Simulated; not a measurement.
Computed with DFT PBE, scalar-relativistic, plane waves, PAW. All cells share a 420 eV cutoff and Γ-centred k meshes spaced at most about 0.3 Å⁻¹ (about 0.25 or finer for metals, 2π included). Spin is collinear.

Temperature and zero-point effects are left out.

Compare these two cells of GaOsC₆N₆, each relaxed at this level.

1. (parallel moments up to 0.4 μB) Space group Fm-3m (No. 225), cubic, a = 10.594 Å. Ga is surrounded by 6 C at 2.13 Å; Os is surrounded by 6 N at 2.00 Å; C has 1 N at 1.17 Å and 1 Ga at 2.13 Å; N is surrounded by 1 C at 1.17 Å and 1 Os at 2.00 Å.

2. (parallel moments up to 0.4 μB) Space group Fm-3m (No. 225), cubic, a = 10.459 Å. Ga has 6 N at 2.03 Å; Os is surrounded by 6 C at 2.03 Å; C is surrounded by 1 N at 1.17 Å and 1 Os at 2.03 Å; N is surrounded by 1 C at 1.17 Å and 1 Ga at 2.03 Å.

**Question.** Which arrangement of the elements on these sites is preferred, and by what margin?

**Answer.** Cell 2 is lower, by 208 meV/atom. The two share one framework of sites and differ in which element sits where. Cell 1 has space group Fm-3m (No. 225), 21.2 Å³/atom and no gap on its mesh; cell 2 has space group Fm-3m (No. 225), 20.4 Å³/atom and no gap. The shortest distance is 1.17 Å (C–N) in cell 1 and 1.17 Å (C–N) in cell 2. The denser one is the lower, and pressure would at first widen the difference. Even the lower one lies +0.26 eV/atom against the reference forms of the elements (uncorrected), so neither is stable at this level. Both come from invented guesses.

These runs have no spin–orbit coupling, which can matter for Os. The magnetic state reached may not be the lowest. Cells relaxed within their symmetry can be saddle points.
